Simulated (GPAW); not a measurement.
# RuN (Fm-3m) in GPAW: single point with PBE

Aim: the single point of RuN with PBE.

All numbers are computed with GPAW 26.7.0; they aren't measurements. Logs are shortened: lines on timing, memory, paths and dates and some standing lists are left out, and cuts for length are marked. The log counts tension as positive stress, the text compression.

### 1 The structure

Symmetry: Fm-3m, No. 225, cubic system. The conventional cell has a = 4.510 Å, b = 4.510 Å, c = 4.510 Å, α = 90.00°, β = 90.00°, γ = 90.00°. Ru (site symmetry m-3m) is surrounded by 6 N at 2.25 Å. N (site symmetry m-3m) has 6 Ru at 2.25 Å as nearest neighbours.

The cell comes from a database or a generator and needn't be the stable form of this composition.

### 2 Single point, PBE

Contents of run.py:

```python
from ase import Atoms
from ase.dft.bandgap import bandgap
from ase.io import write
from ase.units import GPa
from gpaw import GPAW, PW

atoms = Atoms(['Ru', 'N'],
              cell=[[0.0, 2.25483487, 2.25483487],
                    [2.25483487, 0.0, 2.25483487],
                    [2.25483487, 2.25483487, 0.0]],
              scaled_positions=[[0.5, 0.5, 0.5],
                                [0.0, 0.0, 0.0]],
              pbc=True)

calc = GPAW(mode=PW(600),
            xc='PBE',
            kpts={'size': (8, 8, 8), 'gamma': True},
            occupations={'name': 'fermi-dirac', 'width': 0.05},
            nbands=21,
            maxiter=120,
            txt='gpaw.txt')
atoms.calc = calc
energy = atoms.get_potential_energy()
forces = atoms.get_forces()
stress = atoms.get_stress()
calc.write('gs.gpw')
write('result.traj', atoms)
print(f'Energy: {energy:.6f} eV')
print('Forces (eV/A):')
print(forces.round(4))
print('Stress (GPa):', (stress / GPa).round(3))
print('Fermi level:', round(calc.get_fermi_level(), 4), 'eV')
print(f'Gap: {bandgap(calc)[0]:.4f} eV, direct: {bandgap(calc, direct=True)[0]:.4f} eV')
```

Potentials or basis: GPAW PAW data sets (gpaw-data 1.2.1), pw.

Started as:

```bash
$ OMP_NUM_THREADS=1 python run.py
```

gpaw.txt:

```text
__  _  _
 | _ |_)|_||  |
 |__||  | ||/\| - 26.7.0

Input parameters:
  mode=PW(ecut=600.0),
  kpts=MonkhorstPack(size=(8, 8, 8), gamma=True),
  maxiter=120,
  nbands=21,
  occupations=Occupations(name='fermi-dirac', width=0.05),
  xc=XC(name='PBE')

Diagonalizing LCAO Hamiltonian
Converting LCAO to pw mode

              Ru

       N

Atoms  # Å, Bohr magnetons
|   | symbol |        x |        y |        z |    initial magnetic moments |
|---|--------|----------|----------|----------|-----------------------------|
| 0 |     Ru | 2.254835 | 2.254835 | 2.254835 | ( 0.0000,  0.0000,  0.0000) |
| 1 |      N | 0.000000 | 0.000000 | 0.000000 | ( 0.0000,  0.0000,  0.0000) |

Unit cell  # Å
| periodic |        x |        y |        z |  lengths |    angles |
|----------|----------|----------|----------|----------|-----------|
|      yes | 0.000000 | 2.254835 | 2.254835 | 3.188818 | 60.000000 |
|      yes | 2.254835 | 0.000000 | 2.254835 | 3.188818 | 60.000000 |
|      yes | 2.254835 | 2.254835 | 0.000000 | 3.188818 | 60.000000 |

Number of symmetries: 48
Symmetry operations  # r_c * U_cc + t_c -> r_c
|    | kind |            matrix            |
|----|------|------------------------------|
|  0 |  σ   |  1, 0, 0,  1, 0,-1,  1,-1, 0 |
|  1 |  C2  |  1, 0, 0,  1,-1, 0,  1, 0,-1 |
|  2 |  E   |  1, 0, 0,  0, 1, 0,  0, 0, 1 |
|  3 |  σ   |  1, 0, 0,  0, 0, 1,  0, 1, 0 |
|  4 |  C4  |  1, 0,-1,  1, 0, 0,  1,-1, 0 |
|  5 |  S6  |  1, 0,-1,  1,-1, 0,  1, 0, 0 |
|  6 |  σ   |  1, 0,-1,  0, 1,-1,  0, 0,-1 |
|  7 |  C3  |  1, 0,-1,  0, 0,-1,  0, 1,-1 |
|  8 |  S6  |  1,-1, 0,  1, 0, 0,  1, 0,-1 |
|  9 |  C4  |  1,-1, 0,  1, 0,-1,  1, 0, 0 |
| 10 |  C3  |  1,-1, 0,  0,-1, 1,  0,-1, 0 |
| 11 |  σ   |  1,-1, 0,  0,-1, 0,  0,-1, 1 |
| 12 |  σ   |  0, 1, 0,  1, 0, 0,  0, 0, 1 |
| 13 |  C4  |  0, 1, 0,  0, 1,-1, -1, 1, 0 |
| 14 |  C3  |  0, 1, 0,  0, 0, 1,  1, 0, 0 |
| 15 |  S6  |  0, 1, 0, -1, 1, 0,  0, 1,-1 |
| 16 |  C2  |  0, 1,-1,  1, 0,-1,  0, 0,-1 |
| 17 |  σ   |  0, 1,-1,  0, 1, 0, -1, 1, 0 |
| 18 |  S4  |  0, 1,-1,  0, 0,-1,  1, 0,-1 |
| 19 |  C4  |  0, 1,-1, -1, 1, 0,  0, 1, 0 |
| 20 |  C3  |  0, 0, 1,  1, 0, 0,  0, 1, 0 |
| 21 |  σ   |  0, 0, 1,  0, 1, 0,  1, 0, 0 |
| 22 |  S6  |  0, 0, 1,  0,-1, 1, -1, 0, 1 |
| 23 |  C4  |  0, 0, 1, -1, 0, 1,  0,-1, 1 |
| 24 |  S4  |  0, 0,-1,  1, 0,-1,  0, 1,-1 |
| 25 |  C3  |  0, 0,-1,  0, 1,-1,  1, 0,-1 |
| 26 |  C2  |  0, 0,-1,  0,-1, 0, -1, 0, 0 |
| 27 |  S6  |  0, 0,-1, -1, 0, 0,  0,-1, 0 |
| 28 |  S4  |  0,-1, 1,  1,-1, 0,  0,-1, 0 |
| 29 |  C4  |  0,-1, 1,  0, 0, 1, -1, 0, 1 |
| 30 |  C2  |  0,-1, 1,  0,-1, 0,  1,-1, 0 |
| 31 |  σ   |  0,-1, 1, -1, 0, 1,  0, 0, 1 |
| 32 |  C3  |  0,-1, 0,  1,-1, 0,  0,-1, 1 |
| 33 |  S6  |  0,-1, 0,  0, 0,-1, -1, 0, 0 |
| 34 |  S4  |  0,-1, 0,  0,-1, 1,  1,-1, 0 |
| 35 |  C2  |  0,-1, 0, -1, 0, 0,  0, 0,-1 |
| 36 |  C2  | -1, 1, 0,  0, 1, 0,  0, 1,-1 |
| 37 |  S6  | -1, 1, 0,  0, 1,-1,  0, 1, 0 |
| 38 |  S4  | -1, 1, 0, -1, 0, 1, -1, 0, 0 |
| 39 |  C3  | -1, 1, 0, -1, 0, 0, -1, 0, 1 |
| 40 |  S6  | -1, 0, 1,  0, 0, 1,  0,-1, 1 |
| 41 |  C2  | -1, 0, 1,  0,-1, 1,  0, 0, 1 |
| 42 |  C3  | -1, 0, 1, -1, 1, 0, -1, 0, 0 |
| 43 |  S4  | -1, 0, 1, -1, 0, 0, -1, 1, 0 |
| 44 |  C2  | -1, 0, 0,  0, 0,-1,  0,-1, 0 |
| 45 |  i   | -1, 0, 0,  0,-1, 0,  0, 0,-1 |
| 46 |  σ   | -1, 0, 0, -1, 1, 0, -1, 0, 1 |
| 47 |  C2  | -1, 0, 0, -1, 0, 1, -1, 1, 0 |

BZ-sampling:
  Number of BZ points: 512
  Number of IBZ points: 29

  Monkhorst-Pack size: [8, 8, 8]
  Monkhorst-Pack shift: [0.0625, 0.0625, 0.0625]

K-points  # in reciprocal-cell coordinates
|     |                                coordinates |     weight |
|-----|--------------------------------------------|------------|
|   0 | (  0.00000000,   0.00000000,   0.00000000) | 0.00195312 |
|   1 | (  0.12500000,   0.12500000,   0.00000000) | 0.01171875 |
|   2 | (  0.12500000,   0.12500000,   0.12500000) | 0.01562500 |
|   3 | (  0.25000000,   0.12500000,   0.12500000) | 0.02343750 |
|   4 | (  0.25000000,   0.25000000,   0.00000000) | 0.01171875 |
|   5 | (  0.25000000,   0.25000000,   0.12500000) | 0.04687500 |
|   6 | (  0.25000000,   0.25000000,   0.25000000) | 0.01562500 |
|   7 | (  0.37500000,   0.25000000,  -0.37500000) | 0.04687500 |
|   8 | (  0.37500000,   0.25000000,   0.12500000) | 0.04687500 |
|   9 | (  0.37500000,   0.25000000,   0.25000000) | 0.04687500 |
| ... |                                            |            |
|  28 | (  0.50000000,   0.50000000,   0.50000000) | 0.00781250 |

Plane wave coefficients: 778
Cutoff: 600.0 eV

Spin-components: 1 (collinear spins)
Bands:           21
Projectors:      11
Spin-degeneracy: 2
Datatype:        complex128

Parallelization:
  kpt:    1
  domain: 1
  band:   1

Density:
  Valence electrons: 21.0
  Components: 1
  Grid points: [20 20 20]
  Charge: 0.0  # |e|

Potential:
  Grid points: [20 20 20]

species:
  Ru:
    name:    Ruthenium
    Z:       44.0
    valence: 16
    core:    28
    charge:  0.0  # [|e|]
    compensation charges:
      type: gauss
      rc: 0.39  # [Å]
      lmax: 2
    cutoffs:
      filter: 2.16  # [Å]
      core: 1.30  # [Å]
    projectors
    | kind |    occ | energy [eV] | rcut [Å] |
    |------|--------|-------------|----------|
    |   4s |  2.000 |     -76.316 |    1.281 |
    |   5s |  1.000 |      -4.236 |    1.281 |
    |   4p |  6.000 |     -46.423 |    1.286 |
    |   5p |  0.000 |      -0.913 |    1.286 |
    |   4d |  7.000 |      -5.203 |    1.254 |
    |    d |        |      22.008 |    1.254 |

    Using partial waves for Ru as LCAO basis

  N:
    name:    Nitrogen
    Z:       7.0
    valence: 5
    core:    2
    charge:  0.0  # [|e|]
    compensation charges:
      type: gauss
      rc: 0.18  # [Å]
      lmax: 2
    cutoffs:
      filter: 1.11  # [Å]
      core: 0.96  # [Å]
    projectors
    | kind |    occ | energy [eV] | rcut [Å] |
    |------|--------|-------------|----------|
    |   2s |  2.000 |     -18.583 |    0.603 |
    |   2p |  3.000 |      -7.089 |    0.529 |
    |    s |        |       8.629 |    0.603 |
    |    p |        |      20.123 |    0.529 |
    |    d |        |       0.000 |    0.577 |

    Using partial waves for N as LCAO basis

Reference energy: -124726.846487  # eV

eigensolver:
  PPCG
  Converge bands: occupied
  niter=2

density mixing:
  MSR1-Mixer
  Pratt-step length: 0.05
  Maximum mixing coefficient: 0.75
  Old densities: 10
  SVD Regularization: 0.005
  Good broyden scale: 1.0
  Trust region scale: 1.0
  Backstep threshold: 4.0
  History deletion threshold: 6.0
  Fourier metric: weight=20.0, sigma=0.015

occupation numbers:
  Fermi-Dirac:
    width: 0.0500  # eV

poisson solver:
  ecut: 4800.0  # eV

xc functional:
  name: PBE with 2 nearest neighbor stencil

convergence criteria:
- Maximum [total energy] change in last 3 cyles: 0.0005 eV / valence electron
- Maximum integral of absolute [dens]ity change: 0.0001 electrons / valence electron
- Maximum integral of absolute [eigenst]ate change: 4e-08 eV^2 / valence electron
maximum number of iterations: 120

SCF iterations
|iter     | |      energy | eigst |  dens |
|---------|-|-------------|-------|-------|
|iter:   1| |  -17.860778 | +0.02 |       |
|iter:   2| |  -16.869093 | -2.26 | -0.92 |
|iter:   3| |  -15.622277 | -1.72 | -1.02 |
|iter:   4| |  -15.571888 | -3.16 | -1.62 |
|iter:   5| |  -15.575597 | -3.09 | -1.86 |
|iter:   6| |  -15.564656 | -3.88 | -2.03 |
|iter:   7| |  -15.564664 | -5.51 | -2.96 |
|iter:   8| |  -15.564676c| -6.74 | -3.60 |
|iter:   9| |  -15.564672c| -7.87c| -3.98 |
|iter:  10| |  -15.564671c| -8.74c| -5.06c|

Converged in 10 steps
Energy contributions relative to reference atoms: (reference = -124726.846487)

Energy contributions:
  Kinetic:          -7.743857
  Coulomb:           2.723622
  Zero:             -0.354893
  External:          0.000000
  Xc:              -10.169502
  Entropy:          -0.040082
  Spinorbit:         0.000000
  ----------------------------
  Free energy:     -15.584712
  Extrapolated:    -15.564671

dipole moment: (-11.237881, -11.237881, -11.237881)  # |e|*Ang

Fermi level: 10.474
Eigenvalues  # (at kpt = [0.000, 0.000, 0.000])
| band index |      eig [eV] | occ [0-2] |
|------------|---------------|-----------|
|          0 |       -62.580 |     2.000 |
|        ... |               |           |
|          5 |         8.019 |     2.000 |
|          6 |         8.019 |     2.000 |
|          7 |         8.019 |     2.000 |
|          8 |         8.476 |     2.000 |
|          9 |         8.476 |     2.000 |
|         10 |         8.476 |     2.000 |
|         11 |         8.810 |     2.000 |
|         12 |         8.810 |     2.000 |
|         13 |        13.540 |     0.000 |
|         14 |        23.234 |     0.000 |
|         15 |        30.215 |     0.000 |
|         16 |        30.215 |     0.000 |
|         17 |        30.215 |     0.000 |
|         18 |        34.543 |     0.000 |
|         19 |        34.543 |     0.000 |
|         20 |        34.543 |     0.000 |

No gap
No difference between direct/indirect transitions

Forces  # eV/Ang
|        x |        y |        z |
|----------|----------|----------|
|  0.00000 | -0.00000 | -0.00000 |  # Ru   0
| -0.00000 |  0.00000 | -0.00000 |  # N    1

Stress tensor  # eV/Ang^3
|         x |         y |         z |
|-----------|-----------|-----------|
|  0.226249 | -0.000000 | -0.000000 |
| -0.000000 |  0.226249 |  0.000000 |
| -0.000000 |  0.000000 |  0.226249 |

# Writing to gs.gpw (mode='')
```

Wall time 12 s (1 thread of Arm Neoverse V1, shared host); peak memory 0.14 GiB.

What came out:

- Free energy: -15.5847 eV
- Pressure: -36.2 GPa
- Band gap on the k mesh: none (metal or under the smearing width)

Caveat: the cutoff is short for stress and forces, so pressures can be off by a GPa or more; the pressure on the cell as given is tens of GPa.
